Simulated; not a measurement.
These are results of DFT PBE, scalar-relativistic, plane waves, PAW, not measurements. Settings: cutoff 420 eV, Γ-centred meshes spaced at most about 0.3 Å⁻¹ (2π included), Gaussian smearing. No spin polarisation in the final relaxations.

These are static total energies at zero pressure. All come from trial cells, and lower structures may exist.

Task: Order these relaxed structures of GaCuC4N4 by energy, lowest first, with the energy over the lowest of them.
1.

Space group P-43m (No. 215). a = 5.751 Å, b = 5.751 Å, c = 5.751 Å, α = 90.00°, β = 90.00°, γ = 90.00°
| atom | site | symmetry | x | y | z |
| --- | --- | --- | --- | --- | --- |
| Ga | 1b | -43m | 0.5000 | 0.5000 | 0.5000 |
| Cu | 1a | -43m | 0.0000 | 0.0000 | 0.0000 |
| C | 4e | .3m | 0.1931 | 0.1931 | 0.1931 |
| N | 4e | .3m | 0.3109 | 0.3109 | 0.3109 |

2.

Space group P-43m (No. 215). a = 5.864 Å, b = 5.864 Å, c = 5.864 Å, α = 90.00°, β = 90.00°, γ = 90.00°
```tsv
atom	site	symmetry	x	y	z
Ga	1a	-43m	0.0000	0.0000	0.0000
Cu	1b	-43m	0.5000	0.5000	0.5000
C	4e	.3m	0.1937	0.1937	0.1937
N	4e	.3m	0.3082	0.3082	0.3082
```

Result: 1 (0 meV/atom), 2 (47 meV/atom). Forms: 1 P-43m; 2 P-43m. Even the lowest lies +0.29 eV/atom against the elements.

Cells relaxed within their symmetry can be saddle points. Some types were kept out of the candidates beforehand, so the set may lack a known form.

Of two of the runs behind this (PBE cell relaxation; inputs of 10 atoms), the shorter took 9.4 s of wall time and the longer 11 s, on one thread of AMD EPYC 9R45 (Zen 5). Launch command: `dft run input.yaml --threads 1 --pin off --max-ram 2560MiB --backend cpu --events-out ev --progress --plain --runs-dir out`. The hosts were shared, and the program was a development build.
